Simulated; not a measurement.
**Calculated with an electronic-structure code: FeSbSe3, settings compared**

Input:

```yaml
crystal:
  lattice:
    - [6.551288, 0.0, 0.0]
    - [-3.275644, 5.673583, 0.0]
    - [-3.275644, 1.891194, 6.901597]
  atoms:
    - { symbol: Sb, position: [0.5569, 0.4431, 0.6707] }
    - { symbol: Fe, position: [0.8313, 0.1687, 0.4939] }
    - { symbol: Fe, position: [0.1658, 0.8342, 0.4974] }
    - { symbol: Se, position: [0.5697, 0.0582, 0.7438] }
    - { symbol: Se, position: [0.9418, 0.7677, 0.7438] }
    - { symbol: Se, position: [0.2323, 0.4303, 0.7438] }
    - { symbol: Sb, position: [0.4437, 0.5563, 0.3311] }
    - { symbol: Se, position: [0.4115, 0.917, 0.24] }
    - { symbol: Se, position: [0.083, 0.2545, 0.24] }
    - { symbol: Se, position: [0.7455, 0.5885, 0.24] }
  symmetry: { tolerance: 0.0003 }
kpoints:
  mp_grid: { grid: [4, 4, 4], shift: [0, 0, 0] }
magnetization:
  spin_polarized: false
scf:
  occupations: { method: fermi_dirac }
hamiltonian:
  pseudopotentials: { kind: paw }
  xc: pbe
basis:
  ecutwfc: 420
output:
  forces: true
  stress: true
  eigenvalues: true
```

Launch command:

```bash
dft run input.yaml --threads 1 --pin off --max-ram 2560MiB --backend cpu --events-out ev --progress --plain --runs-dir out
```

Origin of the cell: a known structure type with other elements, at an estimated volume, so it need not be a known compound.

The smearing width isn't typed, so it takes its default of 0.1 eV.

Output of this run (shortened):

```
Pseudopotentials: kind: paw
Pseudopotential: Sb, paw, valence charge 15, recommended cutoff 420 eV (normal), Sb.paw
Pseudopotential: Fe, paw, valence charge 16, recommended cutoff 420 eV (normal), Fe.paw
Pseudopotential: Se, paw, valence charge 16, recommended cutoff 420 eV (normal), Se.paw
Functional definition: PBE
  exchange = pbe_x(kappa = kappa, mu = beta*pi^2/3)
  correlation = pbe_c(beta = beta)
Crystal: 10 atoms, lattice volume = 256.527 Å³
Basis set: ecut = 420 eV, 4943 PW (Γ), exchange–correlation on 90×90×108 points (8 copies of the dense FFT grid, shifted against one another)
Bands: 95, of which v1, the nominal top of the filled ones, is band 79 counted from 1 (78 counted from 0)
Symmetry: 3 space group operations
Space group: R3 (ITA 146), of the structure as read, at distance tolerance 1.9e-3 Å
[… 7 lines left out …]
Initial density: superposition of atomic densities (neutral atoms: chi_scale 0, normalization atom), corrected by the library's trained network
Functional: x = pbe(κ = 0.804, μ = 0.219515), c = pbe(β = 0.066725)
SCF iter   1: F=—  HF=-54738.165836 eV  Δρ=7.21e-3  dr2=1.78e-1  defer=24
SCF iter   2: F=—  HF=-54738.166869 eV  Δρ=3.59e-3  dr2=3.39e-2  defer=41
SCF iter   3: F=—  HF=-54738.160390 eV  Δρ=1.80e-3  dr2=4.54e-3  defer=41
SCF iter   4: F=—  HF=-54738.159389 eV  Δρ=4.66e-4  dr2=3.50e-4  defer=41
SCF iter   5: F=—  HF=-54738.159390 eV  Δρ=2.91e-4  dr2=1.44e-4  defer=41
SCF iter   6: F=—  HF=-54738.159399 eV  Δρ=1.10e-4  dr2=3.57e-5  defer=41
SCF iter   7: F=—  HF=-54738.159398 eV  Δρ=4.83e-5  dr2=6.32e-6  defer=40
SCF iter   8: F=—  HF=-54738.159398 eV  Δρ=2.09e-5  dr2=1.04e-6  defer=40
SCF iter   9: F=-54738.159398 eV  HF=-54738.159398 eV  Δρ=4.64e-6  dr2=6.53e-8
SCF 1 converged in 9 iterations: F = -54738.159398 eV  dr2 = 6.53e-8
SCF converged after 9 iterations
Free energy (F): -54738.159398 eV
Harris-Foulkes:  -54738.159398 eV  (|F-HF|=4.57e-8)
Internal energy: -54737.839624 eV  (E = F + TS)
E sigma→0 (E₀):  -54737.999511 eV
Entropy (-TS):   -0.319773 eV (-31.977 meV/atom)
Fermi energy:    8.535128 eV
--- Per-component energies (eV) ---
  E_band       = -3461.783815
  E_kinetic    = 1828.420814
  E_local      = -26307.782253  (includes V_loc(G=0)·N_el)
  E_nonlocal   = -2386.966472
  E_hartree    = 12390.326616
  E_xc         = -1134.214669
  E_vxc        = -1079.982676  (∫ρ·V_xc dr)
  E_paw        = -23365.251110  (= ΣΔE_a)
  E_vpaw       = -296.123936  (= ΣTr[D̂ρ^β])
  E_aug_tail   = -0.001820  (compensation charges beyond the density's cutoff)
  E_ewald      = -15762.370730
  E_smearing   = -0.319773  (= −TS)
  Σ components = -54738.159398   (vs F -54738.159398, Δ=0.00e0)
--- Forces (eV/Å), atoms counted from 1 ---
  atom   1  Sb    -0.000000    -0.000000     6.247332
  atom   2  Fe    -0.000000    -0.000000     0.286782
  atom   3  Fe    -0.000000    -0.000000     0.377837
[… 2 lines left out …]
  atom   6  Se    -3.109360    -0.043436    -0.677632
  atom   7  Sb     0.000000     0.000000    -3.979793
  atom   8  Se    -2.707215     4.756554    -0.299756
  atom   9  Se    -2.765689    -4.722794    -0.299756
  atom  10  Se     5.472904    -0.033760    -0.299756
  max |Σ_I F_I| component: 6.94e-6 eV/Å
--- Stress (GPa, compression-positive) ---
        8.984129       0.000003       0.000000
       -0.000003       8.984129       0.000000
       -0.000000       0.000000       6.933466
  P = ⅓ Tr σ = 8.3006 GPa (83.006 kbar)
```

The same input was run again with these changes:

1. `scf.convergence.dr2_threshold` default → 1.0e-09
2. `kpoints.mp_grid.grid` [4, 4, 4] → [3, 3, 3]
3. `scf.initial_density.chi_scale` default → 0.0; `scf.convergence.dr2_threshold` default → 1.0e-08
4. `scf.algorithm` default → density_mixing; `basis.ecutrho_ratio` default → 4; `scf.occupations.method` fermi_dirac → methfessel_paxton; `scf.occupations.width` default → 0.15

```
 run        end  SCF iterations  P (GPa)  max force component (eV/Å)  moment (μB)  ΔE(σ→0) (meV/atom)
base  converged               9     8.30                       6.247            –                   0
   1  converged              11     8.30                       6.247            –                0.00
   2  converged               9     8.31                       6.238            –                1.18
   3  converged              14     8.30                       6.247            –                0.00
   4  converged              11     8.07                       6.135            –               -2.91
```

Energies are compared only where functional, datasets, charge and starting cell are the same.

Caveats of the base run: no spin polarisation, so a magnetic state may lie lower; no spin-orbit coupling, though heavy elements are present; the given cell is far from equilibrium, with atoms too close or a volume far off.

Run 2: the k mesh is coarse if the cell is a metal.

The base run took 20 s on 1 thread of Intel(R) Xeon(R) Platinum 8488C (Sapphire Rapids) (shared host), peak memory 0.67 GiB, from the program's own first density.
